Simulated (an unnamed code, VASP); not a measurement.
# GeCl2 (1T-GeCl2 monolayer) in two plane-wave programs

Aim: how closely do two programs agree when they are given the same cell, functional and k mesh? The cell is taken from a series of runs on this material, whose earlier steps may have relaxed, scaled, displaced or heated it; both programs get it as it stands.

Main program and level: unnamed code; plane waves, with VASP 6.6.1 beside it; PBE with D3(BJ).

## 1. Starting point

The cell holds 3 atoms: 2 Cl and 1 Ge. Its edges and angles: a = 3.886 Å, b = 3.886 Å, c = 20.989 Å, α = 90.0°, β = 90.0°, γ = 120.0°. Vacuum lies along c.

## 2. The unnamed code: single point, PBE with D3(BJ)

The unnamed code runs on its default PAW (the set named soft_2) files.

A single point takes one fixed geometry, so differences don't come from the geometry; what else differs is listed under the comparison.

input.yaml

```yaml
crystal:
  lattice:
    - [3.8856795667, 0.0, 0.0]
    - [-1.9428397834, 3.3650972157, 0.0]
    - [0.0, 0.0, 20.9889725387]
  atoms:
    - { symbol: Cl, position: [0.6666666667, 0.3333333333, 0.428796597] }
    - { symbol: Ge, position: [0.0, 0.0, 0.5] }
    - { symbol: Cl, position: [0.3333333333, 0.6666666667, 0.571203403] }
kpoints:
  mp_grid: { grid: [18, 18, 1] }
  band_path:
    path: [[0, 0, 0], [0.5, 0, 0], [0.33333333, 0.33333333, 0], [0, 0, 0]]
    npoints: 16
hamiltonian:
  xc: pbe
  dispersion: d3bj
scf:
  occupations: { method: fermi_dirac, width: 0.02585 }
  convergence: { dr2_threshold: 1.0e-10 }
efield:
  axis: 3
  dipole_correction: true
  ramp_position: 0.97
  ramp_width: 0.06
  amplitude: 0
output:
  dos: { projected: true, e_range: [-6, 5] }
  write_potential: true
  write_density: true
  volumetric_format: npy
  elf: true
```

The run is started by

```
> dft run input.yaml --threads 2 --pin off --max-ram 3072MiB --backend cpu --events-out ev --progress --plain --runs-dir out
```

Numbers of over 12 decimals in the logs are rounded to 6 here.

Log:

```text
Engine: dft, aarch64-unknown-linux-gnu
Pseudopotentials: kind: paw
Pseudopotential: Cl, paw, valence charge 7, recommended cutoff 420 eV (normal), Cl.paw
Pseudopotential: Ge, paw, valence charge 14, recommended cutoff 420 eV (normal), Ge.paw
Functional definition: PBE
  parameter kappa = 0.804
  parameter beta = 0.066725
  exchange = pbe_x(kappa = kappa, mu = beta*pi^2/3)
  correlation = pbe_c(beta = beta)
Crystal: 3 atoms, lattice volume = 274.445 Å³
Basis set: ecut = 420 eV, 5399 PW (Γ)
Bands: 18, of which v1, the nominal top of the filled ones, is band 14 counted from 1 (13 counted from 0)
Symmetry: 6 space group operations
k-points: 37 of 324 (time reversal used)
Non-local potential: Cl, projectors of the file, l = 0: 2, l = 1: 2, l = 2: 2
Non-local potential: Ge, projectors of the file, l = 0: 2, l = 1: 2, l = 2: 3, l = 3: 1
PAW form: soft (Blöchl's): semilocal exchange-correlation on the pseudo side does not see the compensation charge
PAW one-centre angular grid: Cl, 110 points (default); XC on 64 Gauss nodes
PAW one-centre angular grid: Ge, 590 points (default); XC on 64 Gauss nodes
Initial density: superposition of atomic densities (neutral atoms: chi_scale 0, normalization atom), corrected by the library's trained network
Initial wavefunctions: pseudopotential atomic-orbital guess
Functional: x = pbe(κ = 0.804, μ = 0.219515), c = pbe(β = 0.066725)
SCF iter   1: F=—  HF=-6456.725136 eV  |F-HF|=—  |Δ(HF+E_count)|=         —  Δρ=7.64e-4  dr2=2.36e-3  ethr=1.77e-3  p=0.000 e·Å  D=2.43e-14 V/Å  ΔV_dip=-0.00 eV  dr2_dipole=1.51e-10  V_vac-E_F(+/−)=5.76/5.76 eV  ⟨swp⟩=8.4  Hψ=3885  notcnv=0
efield: sawtooth ramp at fractional position 0.9700 (set: `efield.ramp_position`, or a place that a band, a saddle search or an elastic batch's reference lends), width 0.0600; the density the first Hamiltonian is built on has a dipole p = 0.000 e·Å; the dipole correction subtracts the counter field D = 2.43e-14 V/Å, which shifts the + side's vacuum level by -0.00 eV against the − side's; the planar-averaged density in the ramp window peaks in size at 8.8e-6 e/Å³
preconditioner: auto → none  [insulator: Δε(μ)=2.724 eV  Ē_g=10.422 eV  σ=0.026 eV  W_gap=1.00  n_scr=12 (ndim 8)  ℏωp=9.5 eV  f_vac=0.700  D(μ)=0.00/eV (n_scr^D=0)  ε∞_Penn≈1.8]
SCF iter   2: F=—  HF=-6456.725584 eV  |F-HF|=—  |Δ(HF+E_count)|=   4.48e-4  Δρ=3.38e-4  dr2=3.03e-4  ethr=8.44e-6  p=0.000 e·Å  D=7.05e-6 V/Å  ΔV_dip=-0.00 eV  dr2_dipole=5.57e-9  V_vac-E_F(+/−)=5.67/5.67 eV  ⟨swp⟩=3.0  Hψ=1874  notcnv=0
SCF iter   3: F=—  HF=-6456.725725 eV  |F-HF|=—  |Δ(HF+E_count)|=   1.41e-4  Δρ=1.54e-4  dr2=9.55e-5  ethr=1.08e-6  p=-0.000 e·Å  D=-4.04e-5 V/Å  ΔV_dip=0.00 eV  dr2_dipole=5.49e-8  V_vac-E_F(+/−)=5.63/5.63 eV  ⟨swp⟩=2.6  Hψ=1134  notcnv=0
SCF iter   4: F=—  HF=-6456.725773 eV  |F-HF|=—  |Δ(HF+E_count)|=   4.79e-5  Δρ=6.58e-5  dr2=1.50e-5  ethr=3.41e-7  p=0.000 e·Å  D=8.96e-5 V/Å  ΔV_dip=-0.00 eV  dr2_dipole=2.92e-7  V_vac-E_F(+/−)=5.63/5.63 eV  ⟨swp⟩=2.0  Hψ=967  notcnv=0
SCF iter   5: F=—  HF=-6456.725790 eV  |F-HF|=—  |Δ(HF+E_count)|=   1.68e-5  Δρ=2.80e-5  dr2=7.18e-6  ethr=5.37e-8  p=-0.000 e·Å  D=-1.93e-4 V/Å  ΔV_dip=0.00 eV  dr2_dipole=1.35e-6  V_vac-E_F(+/−)=5.62/5.62 eV  ⟨swp⟩=3.0  Hψ=1248  notcnv=0
SCF iter   6: F=—  HF=-6456.725792 eV  |F-HF|=—  |Δ(HF+E_count)|=   2.76e-6  Δρ=1.94e-5  dr2=4.41e-6  ethr=2.57e-8  p=0.000 e·Å  D=1.54e-4 V/Å  ΔV_dip=-0.00 eV  dr2_dipole=8.47e-7  V_vac-E_F(+/−)=5.62/5.62 eV  ⟨swp⟩=2.0  Hψ=791  notcnv=0
SCF iter   7: F=—  HF=-6456.725788 eV  |F-HF|=—  |Δ(HF+E_count)|=   4.60e-6  Δρ=9.54e-6  dr2=1.01e-6  ethr=1.57e-8  p=0.000 e·Å  D=7.30e-5 V/Å  ΔV_dip=-0.00 eV  dr2_dipole=1.98e-7  V_vac-E_F(+/−)=5.62/5.62 eV  ⟨swp⟩=1.0  Hψ=666  notcnv=0
SCF iter   8: F=—  HF=-6456.725843 eV  |F-HF|=—  |Δ(HF+E_count)|=   5.54e-5  Δρ=2.56e-6  dr2=5.54e-8  ethr=3.62e-9  p=0.000 e·Å  D=1.42e-5 V/Å  ΔV_dip=-0.00 eV  dr2_dipole=9.78e-9  V_vac-E_F(+/−)=5.62/5.62 eV  ⟨swp⟩=1.2  Hψ=687  notcnv=0
SCF iter   9: F=—  HF=-6456.725843 eV  |F-HF|=—  |Δ(HF+E_count)|=   1.15e-8  Δρ=3.86e-7  dr2=3.97e-10  ethr=1.98e-10  p=0.000 e·Å  D=1.17e-6 V/Å  ΔV_dip=-0.00 eV  dr2_dipole=3.21e-11  V_vac-E_F(+/−)=5.62/5.62 eV  ⟨swp⟩=2.4  Hψ=888  notcnv=0
SCF iter  10: F=-6456.725843 eV  HF=-6456.725843 eV  |F-HF|=4.73e-11  |Δ(HF+E_count)|=  7.39e-10  Δρ=1.34e-7  dr2=8.09e-11  ethr=1.00e-12  p=0.000 e·Å  D=6.13e-7 V/Å  ΔV_dip=-0.00 eV  dr2_dipole=9.73e-12  V_vac-E_F(+/−)=5.62/5.62 eV  ⟨swp⟩=3.6  Hψ=1783  notcnv=0
WARN: dispersion: an atom stands within reach of a switch of its C6 between two reference coordination numbers of its element: through that C6 alone, e_disp changes by 0.025 eV or more while the distances to its neighbours run over a stretch of 0.05 Å that contains this geometry (sites counted from 0 in the run's list of atoms or, in a supercell that it derives, in that cell's: here a list of 3) — site 1 (Ge): coordination number 3.797 (about 3.35 to 4.25 with every neighbour 0.05 Å farther or nearer), switch near 3.408 between the references 3.897 (weight 0.95) and 2.919 (weight 0.05), e_disp changing by some 0.03 eV. [rest of the remark cut]
SCF 1 converged in 10 iterations: F = -6456.725843 eV  dr2 = 8.09e-11
  greatest PAW one-centre occupation: 0.999 electrons in one spin orbital (limit 2), on the Ge atom at site 1 (counted from 0), in its partial waves of l = 2
NSCF: frozen V_eff on 49 k-points
efield: sawtooth ramp at fractional position 0.9700 (kept from the solve that this one continues, or follows in the run), width 0.0600; the density the first Hamiltonian is built on has a dipole p = 0.000 e·Å; the dipole correction subtracts the counter field D = 6.13e-7 V/Å, which shifts the + side's vacuum level by -0.00 eV against the − side's; the planar-averaged density in the ramp window peaks in size at 7.5e-6 e/Å³
WARN: The output density's exchange-correlation potential varies sharply where the density is thin. Do not read a vacuum level from v_tot or v_xc, or from such a field of the output density. On a cell that repeats whose density bears no net charge and no dipole along the vacuum's axis use v_es (v_loc + v_h of the components); under efield.dipole_correction with no amplitude use v_es + v_field, which holds any externa [...]
SCF converged after 10 iterations
Free energy (F): -6456.725843 eV
Harris-Foulkes:  -6456.725843 eV  (|F-HF|=4.73e-11)
Internal energy: -6456.725843 eV  (E = F + TS)
E sigma→0 (E₀):  -6456.725843 eV
Fermi energy:    -2.786524 eV
Dipole field:    D = -0.000003 V/Å  (p = -0.000005 e·Å, saw-weighted, corrected)
Work function:   Φ+ = 5.6210 eV   Φ− = 5.6209 eV
Levels:          The Fermi level and band energies are counted from a zero that moves with the ramp; work functions are not
--- Per-component energies (eV) ---
  E_band       = -449.731535
  E_kinetic    = 428.563027
  E_local      = -15362.341055  (includes V_loc(G=0)·N_el)
  E_nonlocal   = 468.225691
  E_hartree    = 7306.516441
  E_xc         = -288.449838
  E_vxc        = -306.343938  (∫ρ·V_xc dr)
  E_paw        = -3329.777556  (= ΣΔE_a)
  E_vpaw       = -290.868938  (= ΣTr[D̂ρ^β])
  E_aug_tail   = 0.000518  (compensation charges beyond the density's cutoff)
  E_efield     = 0.000000  (sawtooth field / dipole correction)
  E_vefield    = 0.000000  (∫n·V_field dr)
  E_ewald      = 4320.978129
  E_disp       = -0.441200  (pairwise vdW)
  E_smearing   = -0.000000  (= −TS)
  E_closure    = 0.000000  (closes the sum)
  Σ components = -6456.725843   (vs F -6456.725843, Δ=0.00e0)
--- Band table (eV; the first three rows and the last of 37) ---
  k-point 0: bands = [... 10 lower, -5.9386, -5.8501, -5.8501, -4.7378, -1.4677, -0.0569, -0.0569, 2.3530]
  k-point 1: bands = [... 10 lower, -5.9382, -5.8851, -5.8014, -4.6405, -1.3643, -0.0972, -0.0248, 2.4118]
  k-point 2: bands = [... 10 lower, -6.0505, -5.9270, -5.7587, -4.4556, -1.1089, -0.1610, 0.0638, 2.5651]
  k-point 36: bands = [... 10 lower, -7.3294, -5.9667, -5.9667, -4.1810, 0.4265, 0.4265, 0.9304, 4.6236]
```

Run time: 11 s. Hardware: 2 threads of Arm Neoverse V2, shared host; peak memory 0.6 GiB.

In the SCF lines HF is the Harris–Foulkes energy and dr2 the Hartree energy of the density residual, in eV; the loop may stop once dr2 is under the threshold and the program's other checks hold. Hψ counts applications of the Hamiltonian.

## 3. VASP: single point, PBE with D3(BJ)

The same cell, functional, mesh and smearing now go to VASP, with its own data sets.

Lines of VASP's logs that name or quote its potential files are left out.

INCAR

```
SYSTEM = GeCl2
PREC = Accurate
ENCUT = 410
EDIFF = 1E-06
NELM = 120
ISMEAR = -1
SIGMA = 0.02585
LREAL = .FALSE.
ALGO = Normal
GGA = PE
IVDW = 12
NBANDS = 20
LORBIT = 11
LWAVE = .FALSE.
LCHARG = .FALSE.
ISIF = 2
LDIPOL = .TRUE.
IDIPOL = 3
DIPOL = 0.5 0.5 0.5
LVHAR = .TRUE.
LASPH = .TRUE.
GGA_COMPAT = .FALSE.
EFERMI = MIDGAP
NELMDL = -8
```

POSCAR

```
GeCl2
1.0
    3.8856795667      0.0000000000      0.0000000000
   -1.9428397834      3.3650972157      0.0000000000
    0.0000000000      0.0000000000     20.9889725387
Cl Ge
2 1
Direct
    0.6666666667      0.3333333333      0.4287965970
    0.3333333333      0.6666666667      0.5712034030
    0.0000000000      0.0000000000      0.5000000000
```

KPOINTS

```
Automatic mesh
0
Gamma
18 18 1
0 0 0
```

Potentials, in the order of the species: Cl and Ge_d (PBE family, release 64).

The run is started by

```
> mpirun -np 1 vasp_std
```

Log:

```text
[banner, memory and clock lines left out]
running    1 mpi-ranks, on    1 nodes
 distrk:  each k-point on    1 cores,    1 groups
 distr:  one band on    1 cores,    1 groups

 POSCAR found type information on POSCAR ClGe
 POSCAR found :  2 types and       3 ions
 LDA part: xc-table for (Slater+PW92), standard interpolation
 POSCAR, INCAR and KPOINTS ok, starting setup
 FFT: planning ... GRIDC
 FFT: planning ... GRID_SOFT
 FFT: planning ... GRID
 WAVECAR not read
 entering main loop
       N       E                     dE             d eps       ncg     rms          rms(c)
DAV:   1     0.218214205141E+03    0.21821E+03   -0.10938E+04  1608   0.117E+03
DAV:   2     0.252501535438E+02   -0.19296E+03   -0.18642E+03  1980   0.260E+02
DAV:   3    -0.945928416245E+01   -0.34709E+02   -0.34500E+02  1828   0.122E+02
DAV:   4    -0.108296314254E+02   -0.13703E+01   -0.13655E+01  1824   0.313E+01
DAV:   5    -0.108858803423E+02   -0.56249E-01   -0.56244E-01  2156   0.640E+00
DAV:   6    -0.108868099696E+02   -0.92963E-03   -0.92962E-03  2224   0.625E-01
DAV:   7    -0.108868414688E+02   -0.31499E-04   -0.31499E-04  2212   0.104E-01
DAV:   8    -0.108868432406E+02   -0.17718E-05   -0.17718E-05  2212   0.219E-02    0.547E+00
DAV:   9    -0.104704721733E+02    0.41637E+00   -0.12653E+00  1916   0.689E+00    0.339E+00
DAV:  10    -0.104733737182E+02   -0.29015E-02   -0.25245E-01  1980   0.249E+00    0.152E+00
DAV:  11    -0.104762399663E+02   -0.28662E-02   -0.45840E-02  1948   0.196E+00    0.217E-01
DAV:  12    -0.104754230438E+02    0.81692E-03   -0.55409E-03  2020   0.630E-01    0.116E-01
DAV:  13    -0.104757894529E+02   -0.36641E-03   -0.48855E-04  1680   0.135E-01    0.574E-02
DAV:  14    -0.104760827677E+02   -0.29331E-03   -0.13405E-04  1692   0.824E-02    0.166E-02
DAV:  15    -0.104761716334E+02   -0.88866E-04   -0.24483E-05  2000   0.263E-02    0.958E-03
DAV:  16    -0.104763306465E+02   -0.15901E-03   -0.23014E-05  1652   0.250E-02    0.697E-03
DAV:  17    -0.104764159748E+02   -0.85328E-04   -0.14385E-05  1924   0.158E-02    0.523E-03
DAV:  18    -0.104764895604E+02   -0.73586E-04   -0.11141E-05  1392   0.140E-02    0.426E-03
DAV:  19    -0.104765103398E+02   -0.20779E-04   -0.18745E-06  1688   0.705E-03    0.929E-04
DAV:  20    -0.104765198207E+02   -0.94810E-05   -0.51226E-07  1516   0.392E-03    0.174E-03
DAV:  21    -0.104765205477E+02   -0.72694E-06   -0.25766E-08  1136   0.115E-03
   1 F= -.10917687E+02 E0= -.10917687E+02  d E =0.000000E+00
```

Hardware: 1 MPI rank of Intel Xeon 6975P-C (Granite Rapids), shared host.

Parts of OUTCAR (step 3):

```text
ion  position               nearest neighbor table
   1  0.667  0.333  0.429-   3 2.70   3 2.70   3 2.70
   2  0.333  0.667  0.571-   3 2.70   3 2.70   3 2.70
   3  0.000  0.000  0.500-   1 2.70   2 2.70   1 2.70   2 2.70   1 2.70   2 2.70

  LATTYP: Found a hexagonal cell.
 ALAT       =     3.8856795667
 C/A-ratio  =     5.4016220788

 Subroutine GETGRP returns: Found 12 space group operations
 (whereof 12 operations were pure point group operations)

The static configuration has the point symmetry D_3d.

 Found     37 irreducible k-points:

   k-points           NKPTS =     37   k-points in BZ     NKDIM =     37   number of bands    NBANDS=     20

   dimension x,y,z NGX =    28 NGY =   28 NGZ =  140
   dimension x,y,z NGXF=    56 NGYF=   56 NGZF=  280

   ENCUT  =  410.0 eV  30.13 Ry    5.49 a.u.   6.42  6.42 34.65*2*pi/ulx,y,z

   NELECT =      28.0000    total number of electrons

 k-points in reciprocal lattice and weights: Automatic mesh
   0.00000000  0.00000000  0.00000000       0.003
   0.05555556  0.00000000  0.00000000       0.019
   0.11111111  0.00000000  0.00000000       0.019
   0.16666667  0.00000000  0.00000000       0.019
   0.22222222  0.00000000  0.00000000       0.019
   0.27777778  0.00000000  0.00000000       0.019
   0.33333333 -0.00000000  0.00000000       0.019
   0.38888889  0.00000000  0.00000000       0.019
   0.44444444  0.00000000  0.00000000       0.019
[...]
0.33333333  0.27777778  0.00000000       0.037
   0.33333333  0.33333333  0.00000000       0.006

 dipolmoment           0.000000      0.000000      0.000000 electrons x Angstroem

 average (electrostatic) potential at core
       1 -99.1968       2 -99.1968       3 -83.2355

 E-fermi :  -3.3360

 k-point     1 :       0.0000    0.0000    0.0000
  band No.  band energies     occupation
    ...
     10      -6.4503      2.00000
     11      -6.4503      2.00000
     12      -6.3621      2.00000
     13      -6.3621      2.00000
     14      -5.2471      2.00000
     15      -1.9781      0.00000
     16      -0.5610      0.00000
     17      -0.5610      0.00000
     18       1.8469      0.00000
     19       1.9973      0.00000
    ...

 k-point     2 :       0.0556    0.0000    0.0000
  band No.  band energies     occupation
    ...
     10      -6.5336      2.00000
     11      -6.4529      2.00000
     12      -6.3974      2.00000
     13      -6.3135      2.00000
     14      -5.1501      2.00000
     15      -1.8746      0.00000
     16      -0.6016      0.00000
     17      -0.5290      0.00000
     18       1.9061      0.00000
     19       2.0255      0.00000
    ...

 k-point     3 :       0.1111    0.0000    0.0000
  band No.  band energies     occupation
    ...
     10      -6.6739      2.00000
     11      -6.5626      2.00000
     12      -6.4420      2.00000
     13      -6.2708      2.00000
     14      -4.9657      2.00000
     15      -1.6190      0.00000
     16      -0.6661      0.00000
     17      -0.4404      0.00000
     18       2.0604      0.00000
     19       2.1137      0.00000
    ...

 Edisp (eV)   -0.44117

  Total      -0.05910    -0.05910    -0.07620     0.00000    -0.00000     0.00000
  in kB      -0.34503    -0.34503    -0.44484     0.00000    -0.00000     0.00000
  external pressure =       -0.38 kB  Pullay stress =        0.00 kB

  energy-cutoff  :      410.00
  volume of cell :      274.45
      direct lattice vectors                 reciprocal lattice vectors
     3.885679567  0.000000000  0.000000000     0.257355241  0.148584117  0.000000000
    -1.942839783  3.365097216  0.000000000     0.000000000  0.297168235  0.000000000
     0.000000000  0.000000000 20.988972539     0.000000000  0.000000000  0.047644066

 POSITION                                       TOTAL-FORCE (eV/Angst)
 -----------------------------------------------------------------------------------
      1.94284      1.12170      9.00000        -0.000000     -0.000000     -0.006029
     -0.00000      2.24340     11.98897         0.000000      0.000000      0.006029
      0.00000      0.00000     10.49449         0.000000      0.000000      0.000000
 -----------------------------------------------------------------------------------
    total drift:                               -0.000000     -0.000000      0.000000

  FREE ENERGIE OF THE ION-ELECTRON SYSTEM (eV)
  ---------------------------------------------------
  free  energy   TOTEN  =       -10.9176869435 eV

  energy  without entropy=      -10.9176869435  energy(sigma->0) =      -10.91768694

 vacuum level on the upper side and lower side of the slab         2.315         2.315

 total charge
# of ion       s       p       d       tot
------------------------------------------
    1        1.608   3.475   0.000   5.083
    2        1.608   3.475   0.000   5.083
    3        1.442   0.509  10.024  11.975
--------------------------------------------------
tot          4.659   7.458  10.024  22.141

[... 3 further parts left out ...]
```

## 4. Differences

Known differences besides the potentials themselves: the cutoff is 420 eV in the unnamed code and 410 eV in VASP. Total energies have different zeros and are not compared.

Both answers:

| quantity | unnamed code | VASP | difference |
| --- | --- | --- | --- |
| gap on the k mesh (eV) | 2.713 | 2.716 | -0.002 |

A gap on the mesh is an upper bound, since the band edges may lie between its points. Where the cell holds vacuum, a pressure given here is an average over it and none of the material.

## 5. Results

```json
{
  "difference in gap on the k mesh (single point, PBE with D3(BJ))": "-0.0024 eV"
}
```

In words: The difference in gap on the k mesh is -0.0024 eV (single point, PBE with D3(BJ)), within the 0.08 eV picked in this series as the mark of a large difference. Such differences can come from data sets, numerical settings and the points named under the comparisons, not from the functional's error against experiment.

[Lines on the potential files, build, host, timing and source positions are cut from VASP's logs without a mark.]

[Logs are printed without paths, hosts, clocks, repeated set-up lines and the standing remarks that a program may print on its own settings, such as how far it seeks lower states.]

[Hosts, paths, dates, database ids (printed as entryN), source tags and the programs' standing remarks are cut or masked in the printed files.]

[VASP runs that did not converge can be left out without a line of their own.]
